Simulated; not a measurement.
Method: DFT PBE, scalar-relativistic, plane waves, PAW. All cells share a 420 eV cutoff and Γ-centred k meshes spaced at most about 0.3 Å⁻¹ (about 0.25 or finer for metals, 2π included). No spin polarisation.

All energies are static (0 K, no zero-point motion).

Two forms of LiCa were relaxed alike.

A.

Space group P-6m2 (No. 187). a = 3.793 Å, b = 3.793 Å, c = 5.385 Å, α = 90.00°, β = 90.00°, γ = 120.00°
```tsv
atom	site	symmetry	x	y	z
Li	1a	-6m2	0.0000	0.0000	0.0000
Ca	1d	-6m2	0.3333	0.6667	0.5000
```

B.

Space group Pm-3m (No. 221). a = 3.975 Å, b = 3.975 Å, c = 3.975 Å, α = 90.00°, β = 90.00°, γ = 90.00°
```
atom  site  symmetry       x       y       z
  Li    1a      m-3m  0.0000  0.0000  0.0000
  Ca    1b      m-3m  0.5000  0.5000  0.5000
```

Question: Which is lower in energy, and by how much?

Answer: B is lower, by 95 meV/atom. A has Li and Ca ordered on hcp sites, space group P-6m2 (No. 187), 33.5 Å³/atom and no gap on its mesh; B has the caesium chloride type, space group Pm-3m (No. 221), 31.4 Å³/atom and no gap. Counting all near atoms (those within 1.25 times the shortest distance at each site; a plus sign parts nearer from farther groups), A has Li 12, Ca 12 and B has Li 8+6, Ca 8+6. The denser one is the lower, and pressure would at first widen the difference. Both come from invented guesses.

Cells relaxed within their symmetry can be saddle points.
